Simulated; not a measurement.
The calculation used an electronic-structure code, DFT PBE, scalar-relativistic, plane waves, PAW. Settings: cutoff 420 eV, Γ-centred meshes spaced at most about 0.3 Å⁻¹, and about 0.25 Å⁻¹ or finer for metals (2π included), Gaussian smearing. Collinear spin in cells that started with moments and kept them past the coarse steps, no spin elsewhere.

These are static total energies at zero pressure. All come from trial cells, and lower structures may exist.

Question: Order these relaxed structures of Ti4NO3 by energy, lowest first, with the energy over the lowest of them.
A.

Space group P4/mmm (No. 123). a = 3.020 Å, b = 3.020 Å, c = 8.569 Å, α = 90.00°, β = 90.00°, γ = 90.00°
| atom | site | symmetry | x | y | z |
| --- | --- | --- | --- | --- | --- |
| Ti | 1a | 4/mmm | 0.0000 | 0.0000 | 0.0000 |
| Ti | 2h | 4mm | 0.5000 | 0.5000 | 0.2599 |
| Ti | 1b | 4/mmm | 0.0000 | 0.0000 | 0.5000 |
| N | 1d | 4/mmm | 0.5000 | 0.5000 | 0.5000 |
| O | 2g | 4mm | 0.0000 | 0.0000 | 0.2493 |
| O | 1c | 4/mmm | 0.5000 | 0.5000 | 0.0000 |

B.

Space group P-6m2 (No. 187). a = 5.700 Å, b = 5.700 Å, c = 2.785 Å, α = 90.00°, β = 90.00°, γ = 120.00°
```json
{"atom": "Ti", "site": "3j", "symmetry": "mm2", "x": "0.3245", "y": "0.1622", "z": "0.0000"}
{"atom": "Ti", "site": "1c", "symmetry": "-6m2", "x": "0.3333", "y": "0.6667", "z": "0.0000"}
{"atom": "N", "site": "1b", "symmetry": "-6m2", "x": "0.0000", "y": "0.0000", "z": "0.5000"}
{"atom": "O", "site": "3k", "symmetry": "mm2", "x": "0.0012", "y": "0.5006", "z": "0.5000"}
```

C.

Space group P-6m2 (No. 187). a = 2.850 Å, b = 2.850 Å, c = 11.151 Å, α = 90.00°, β = 90.00°, γ = 120.00°
| atom | site | symmetry | x | y | z |
| --- | --- | --- | --- | --- | --- |
| Ti | 2i | 3m. | 0.6667 | 0.3333 | 0.8737 |
| Ti | 2i | 3m. | 0.6667 | 0.3333 | 0.3810 |
| N | 1b | -6m2 | 0.0000 | 0.0000 | 0.5000 |
| O | 1a | -6m2 | 0.0000 | 0.0000 | 0.0000 |
| O | 2g | 3m. | 0.0000 | 0.0000 | 0.2504 |

Answer: B (0 meV/atom), C (10 meV/atom), A (57 meV/atom). Forms: B N and O ordered on tungsten carbide sites, P-6m2; C N and O ordered on tungsten carbide sites, P-6m2; A N and O ordered on rock salt sites, P4/mmm. Counting N or O atoms around Ti (for each partner element, those within 1.25 times its shortest distance or 1.15 times the sum of covalent radii, where it is the nearest in units of that sum or under 1.3): B has Ti 6; C has Ti 6; A has Ti 6.

For metals, differences of a few meV/atom aren't resolved. In P-6m2 at 9.8 Å³/atom an odd number of electrons in the primitive cell allows no gap without spin; a larger cell or a magnetic state could open one. Cells relaxed within their symmetry can be saddle points. Some types were kept out of the candidates beforehand, so the set may lack a known form.

Time and hardware: 3 of the runs behind this (PBE cell relaxation; inputs of 8 atoms) took 8 to 20 min of wall time each, on one thread of Intel Xeon at 2.5 GHz (Skylake/Cascade Lake). Launch command: `dft run input.yaml --threads 1 --pin off --max-ram 2560MiB --backend cpu --events-out ev --progress --plain --runs-dir out`. The hosts were shared, so the times are rough. The program was a development build.
